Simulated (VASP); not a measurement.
A run of VASP 6.6.1 is set up as follows.

The input INCAR:

```
ALGO     = Normal         # electronic algorithm
EDIFF    = 1E-7           # SCF threshold, eV
ENCUT    = 520            # plane-wave cutoff, eV
GGA      = PE             # functional
ISIF     = 2              # what is computed and relaxed
ISMEAR   = -1             # smearing method
ISPIN    = 2              # spin polarisation
LASPH    = T              # aspherical terms in the spheres
LCHARG   = F              # write CHGCAR
LDAU     = T              # DFT+U
LDAUJ    = 0 0 0        
LDAUL    = 2 -1 -1        # shell
LDAUPRINT= 1            
LDAUTYPE = 2            
LDAUU    = 3.11 0 0       # U, eV
LMAXMIX  = 4              # l up to which the mixer works
LORBIT   = 11             # projections on sites
LREAL    = F              # projectors in reciprocal space
LWAVE    = F              # write WAVECAR
MAGMOM   = 4 0 0 0 0      # initial moments
NBANDS   = 32             # bands
NELM     = 150            # most SCF steps
PREC     = Accurate       # precision mode
SIGMA    = 0.1            # smearing width, eV
```

KPOINTS

```
k-points
0
Gamma
  6 6 6
```

File POSCAR:

```
FeBiO3
1.0
    3.8920952100      0.0000000000      0.0000000000
    0.0000000000      3.8920952100      0.0000000000
    0.0000000000      0.0000000000      3.8920952100
Fe O Bi
1 3 1
Direct
    0.0000000000      0.0000000000      0.0000000000
    0.5000000000      0.0000000000      0.0000000000
    0.0000000000      0.5000000000      0.0000000000
    0.0000000000      0.0000000000      0.5000000000
    0.5000000000      0.5000000000      0.5000000000
```

Potentials or basis: VASP PAW PBE potentials, release 64 (Fe, O, Bi_d).

The run is started by

```console
$ cat potpaw_PBE.64/Fe/POTCAR potpaw_PBE.64/O/POTCAR potpaw_PBE.64/Bi_d/POTCAR > POTCAR
$ mpirun -np 1 vasp_std > vasp.out
```

Question: Estimate the band gap on the k mesh.

Answer: None (metal or under the smearing width).

Question: What does it give for the net moment?

Answer: 4.85 μB per cell.

Question: What does it give for the site moments?

Answer: Fe +4.22; O +0.18; Bi +0.01 μB.

Eigenvalues of the final occupation matrices:
```csv
site,spin,trace,eigenvalues
site 1 d,1,5.06,0.98 0.98 0.98 1.06 1.06
site 1 d,2,0.91,0.11 0.11 0.11 0.28 0.28
```

Caveat: spin-orbit coupling is left out, which moves the levels of the heavy elements; a cell with one magnetic atom can't hold antiferromagnetic order, which such compounds often take. The state reached can hang on the start; a lower one may exist.

Timing: the PBE+U single point behind this (5 atoms in its input) took 64 s on one MPI rank of AMD EPYC 9R45 (Zen 5). The host was shared with other jobs.
